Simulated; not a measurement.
# Notes on BrCl

```
CELL_PARAMETERS angstrom
-13.86705 0.00000 0.00000
0.00000 -3.48886 2.69580
0.00000 3.48886 2.69580
ATOMIC_POSITIONS crystal
Br 0.83814 0.94333 0.05667
Br 0.16186 0.05667 0.94333
Br 0.66186 0.44333 0.55667
Br 0.33814 0.55667 0.44333
Cl 0.95320 0.19030 0.40870
Cl 0.04680 0.40870 0.19030
Cl 0.54680 0.69030 0.90870
Cl 0.45320 0.90870 0.69030
```

The numbers come from plane-wave PAW DFT: PBE, no spin polarisation, 420 eV, 3×8×8 Γ-centred k points, gaussian occupations (width 0.0266 eV). Nothing was relaxed.

- Electronic structure: It is a metal, with about 15 states/eV a cell as the mean within 0.25 eV of the Fermi level, mostly Br p (55 %) and Cl p (39 %).
- Forces: The largest is on Cl5 (and as large on other atoms): 2.89 eV/Å, components (1.55, 2.15, 1.15). It makes 156° with the line to a nearest neighbour, Cl6 at 2.00 Å, pointing away from it.
- Formation energy: 0.76 eV an atom against the elements' usual phases (free molecules for gases, crystals otherwise, with no correction for O₂ or N₂), so at this geometry it isn't bound against them. Relaxing would lower it.
- Charges: Bader charges in e: Br -0.06, Cl +0.06. In the mean Cl gives up most and Br takes most.
- Stress: The pressure is 7.2 GPa (compression positive), so with the atoms held at these fractions the cell would first expand; the forces are large, so a full relaxation may end otherwise. The principal stresses 4.5, 4.6, 12.5 GPa differ, so its shape would change too.

Origin: a known structure type with other elements, at an estimated volume, so it need not be a known compound. Caveats: many states at the Fermi level without spin polarisation, so a magnetic state may lie lower; the Fermi level lies in a narrow band between gaps, which spin or distortion may split; atoms or cell far from equilibrium.

Time and hardware: the run behind this (8 atoms in its input) took 2.3 min (wall time) on one thread (processor not recorded). The program was a development build.
